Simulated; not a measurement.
Sc3InB and its competing phases

These are results of DFT PBE, scalar-relativistic, plane waves, PAW, not measurements. Settings: cutoff 420 eV, Γ-centred meshes spaced at most about 0.3 Å⁻¹, and about 0.25 Å⁻¹ or finer for metals (2π included), Gaussian smearing. Spin is collinear in cells that carry moments; the others ran without spin or lost their moments.

Energies over the elements count from the elements' standard structures at the same level, with no fitted energy shifts.

Temperature and zero-point effects are left out. Another magnetic order may lie lower.

The competitors are the elements and 10 reference phases of this chemical system (from databases or known types, among them In3B, InB, Sc2In, Sc3In, Sc3InB, ScB12, ScB2, ScIn), relaxed at the same level; other known phases may be missing.

The candidate was reached from: Sc3InB type (Pm-3m) distorted into a subgroup, changed on relaxing.

```yaml
crystal:
  lattice:
    - [4.68842, 0.00000, 0.00000]
    - [0.00000, 4.68842, 0.00000]
    - [0.00000, 0.00000, 4.68842]
  atoms:
    - { symbol: Sc, position: [0.50000, 0.50000, 0.00000] }
    - { symbol: Sc, position: [0.00000, 0.50000, 0.50000] }
    - { symbol: Sc, position: [0.50000, 0.00000, 0.50000] }
    - { symbol: In, position: [0.00000, 0.00000, 0.00000] }
    - { symbol: B, position: [0.50000, 0.50000, 0.50000] }
```

The lowest competing mixture at this composition:

```
phase         space group             source  share of atoms  ΔE_f (eV/atom)
 ScB2    P6/mmm (No. 191)                COD          0.3000          -0.843
Sc3In  P6_3/mmc (No. 194)  Materials Project          0.4000          -0.302
Sc2In  P6_3/mmc (No. 194)  Materials Project          0.3000          -0.383
```

Problem. What are the hull's energy here, the candidate's formation energy and its margin?

Solution. The hull lies at -0.489 eV/atom, the weighted sum of the last column. The candidate has -0.406 eV/atom, which is 83 meV/atom above it (82 meV/atom from unrounded values). The same end was reached from a cell as deposited in COD. It is metastable at best. Whether it is a true minimum wasn't tested by phonons. It has the antiperovskite type.
